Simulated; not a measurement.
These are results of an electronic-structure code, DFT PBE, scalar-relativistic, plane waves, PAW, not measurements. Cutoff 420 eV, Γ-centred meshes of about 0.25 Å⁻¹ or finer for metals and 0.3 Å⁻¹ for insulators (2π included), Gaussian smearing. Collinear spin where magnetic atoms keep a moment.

All energies are static (0 K, no zero-point motion).

Compare these two cells of Li2RuBr3, each relaxed at this level.

A. (no moments)

```
Li Ru Br
1.0
     3.87032    0.00000    0.00000
    -1.93516    3.35180    0.00000
     0.00000    0.00000   10.08853
Li Ru Br
2 1 3
Cartesian
  0.0000 0.0000 1.2542
  0.0000 0.0000 7.9455
  0.0000 0.0000 4.8181
  1.9352 1.1173 5.7691
  1.9352 1.1173 9.2897
  0.0000 2.2345 2.4866
```

B. (ferromagnetic moments up to 0.5 μB)

```
Li Ru Br
1.0
     4.63004    0.00000    0.00000
     0.00000    4.63004    0.00000
     0.00000    0.00000    7.19679
Li Ru Br
2 1 3
Direct
  0.00000 0.50000 0.20507
  0.50000 0.00000 0.79493
  0.50000 0.50000 0.50000
  0.00000 0.50000 0.60466
  0.50000 0.00000 0.39534
  0.00000 0.00000 0.00000
```

Question: Which would you expect to be lower, and how large is the difference?

Answer: A is lower, by 50 meV/atom. A has space group P3m1 (No. 156), 21.8 Å³/atom and no gap on its mesh; B has space group P-4m2 (No. 115), 25.7 Å³/atom and no gap. Counting Br atoms around Li and Ru (those within 1.25 times the shortest such distance or 1.15 times the sum of covalent radii; a plus sign parts nearer from farther groups), A has Li 3+3, Ru 3 and B has Li 3, Ru 4. Their magnetic states differ too. The denser one is the lower, and pressure would at first widen the difference. In A, Li on its first site has 3 Br at 2.55 Å and 3 Br at 3.03 Å; around Ru lie 3 Br at 2.43 Å; Br on its first site is surrounded by 3 Ru at 2.43 Å; 3 more sites not described. In B, around Li lie 3 Br at 2.75–2.88 Å, 2 Ru at 3.14 Å and 4 Br at 3.55 Å; Ru has 4 Br at 2.43 Å and 4 Li at 3.14 Å; around Br on a site of symmetry 2mm lie 2 Ru at 2.43 Å, 1 Li at 2.88 Å and 4 Li at 3.55 Å; 1 more site not described. Both come from trial cells of a structure search, whose lowest cell (I4/mmm, 19.8 Å³/atom) lies 32 meV/atom below the lower of the two.

In P3m1 an odd number of electrons in the primitive cell allows no gap without spin; a larger cell or a magnetic state could open one. The magnetic state reached may not be the lowest. Cells relaxed within their symmetry can be saddle points. Some structure types and database cells were kept out of the candidates from the start, so a known form may be missing.

Time and hardware: 3 of the runs behind this (PBE cell relaxation; inputs of 6 atoms) needed 1.7 to 11 min of wall time each, on one thread of Arm Neoverse N1. Launch command: `dft run input.yaml --threads 1 --pin off --max-ram 2560MiB --backend cpu --events-out ev --progress --plain --runs-dir out`. The hosts were shared, and the program was a development build.
